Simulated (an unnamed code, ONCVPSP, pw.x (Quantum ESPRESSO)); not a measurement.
## pw.x on bcc Tl: one setting changed

Potential: optimised norm-conserving Vanderbilt (ONCV), ONCVPSP 4.0.1.1 (patched build), PBEsol; core [Xe] 4f14, reference 5d10 6s2 6p1; waves: 6s: rc 2.10 bohr, ncon 3, nbas 6, qcut 3.2 1/bohr, 2 projectors, debl 2.1 Ha; 6p: rc 2.95 bohr, ncon 4, nbas 7, qcut 2.3 1/bohr, 3 projectors, debl 1.65 Ha; 5d: rc 1.50 bohr, ncon 4, nbas 9, qcut 10.6 1/bohr, 2 projectors, debl 1.5 Ha; f scattering state at 0.09 Ha: rc 3.15 bohr, ncon 4, nbas 8, qcut 4 1/bohr, 1 projector; local part: polynomial inside 1.40 bohr (lpopt 4, dvloc0 4 Ha); core correction: none.

The reference run (k-mesh 12³, cutoffs 65/260 Ry, Fermi–Dirac 0.01 Ry, mixing_beta 0.4, conv_thr 1e-9, no spin) gives -0.26 GPa at 28.851 Å³/atom, where all-electron LAPW gives -0.24 GPa. This run, with its own iteration cap, changes degauss to 1e-05, a wrong or extreme entry chosen on purpose.

```
&control
  calculation='scf', prefix='x', pseudo_dir='./', outdir='./tmp', tstress=.true., disk_io='none'
/
&system
  ibrav=0, nat=1, ntyp=1, ecutwfc=65, ecutrho=260, nbnd=14,
  occupations='smearing', smearing='fd', degauss=1e-05
/
&electrons
  conv_thr=1e-09, mixing_beta=0.4, electron_maxstep=70
/
ATOMIC_SPECIES
Tl 1.0 Tl.UPF
CELL_PARAMETERS angstrom
  -1.93211791 1.93211791 1.93211791
  1.93211791 -1.93211791 1.93211791
  1.93211791 1.93211791 -1.93211791
ATOMIC_POSITIONS crystal
Tl 0.0000 0.0000 0.0000
K_POINTS automatic
12 12 12 0 0 0
```

```bash
pw.x < Tl.scf.in > Tl.scf.out
```

Q: How does the run end?

A: It converges in 8 iterations; the free energy moves by +18.4 meV/atom and the pressure by -0.21 GPa. With next to no smearing the run approaches the zero-width result on this mesh, which converges more slowly with k-points.

```
Message from routine setup:
     using ibrav=0 with symmetry is DISCOURAGED, use correct ibrav instead
     lattice parameter (alat)  =       6.3240  a.u.
     unit-cell volume          =     194.6962 (a.u.)^3
     number of electrons       =        13.00
     number of Kohn-Sham states=           14
     kinetic-energy cutoff     =      65.0000  Ry
     charge density cutoff     =     260.0000  Ry
     scf convergence threshold =      1.0E-09
     Exchange-correlation= PBESOL
     number of k points=    72  Fermi-Dirac smearing, width (Ry)=  0.0000
     iteration #  1     ecut=    65.00 Ry     beta= 0.40
     total energy              =    -100.41594671 Ry
     estimated scf accuracy    <       0.00644973 Ry
     iteration #  2     ecut=    65.00 Ry     beta= 0.40
     total energy              =    -100.41646315 Ry
     estimated scf accuracy    <       0.00057860 Ry
     iteration #  3     ecut=    65.00 Ry     beta= 0.40
     total energy              =    -100.41654579 Ry
     estimated scf accuracy    <       0.00006708 Ry
     [... 2 iterations left out ...]
     iteration #  6     ecut=    65.00 Ry     beta= 0.40
     total energy              =    -100.41654860 Ry
     estimated scf accuracy    <       0.00000004 Ry
     iteration #  7     ecut=    65.00 Ry     beta= 0.40
     total energy              =    -100.41654860 Ry
     estimated scf accuracy    <          2.1E-09 Ry
     iteration #  8     ecut=    65.00 Ry     beta= 0.40
     the Fermi energy is    10.4003 ev
!    total energy              =    -100.41654860 Ry
     estimated scf accuracy    <          2.8E-10 Ry
     smearing contrib. (-TS)   =      -0.00000019 Ry
     The total energy is F=E-TS. E is the sum of the following terms:
     one-electron contribution =     -23.90053657 Ry
     hartree contribution      =      20.89510195 Ry
     xc contribution           =     -13.18744969 Ry
     ewald contribution        =     -84.22366411 Ry
     convergence has been achieved in   8 iterations
          total   stress  (Ry/bohr**3)                   (kbar)     P=       -4.70
     Message from routine punch:
     Nothing written, as per user request (disk_io='none')
```

The run took about 22 s on one core of a shared host (Neoverse-V2, 32 threads, 247 GiB, load 9).

The version of Quantum ESPRESSO was 7.5.
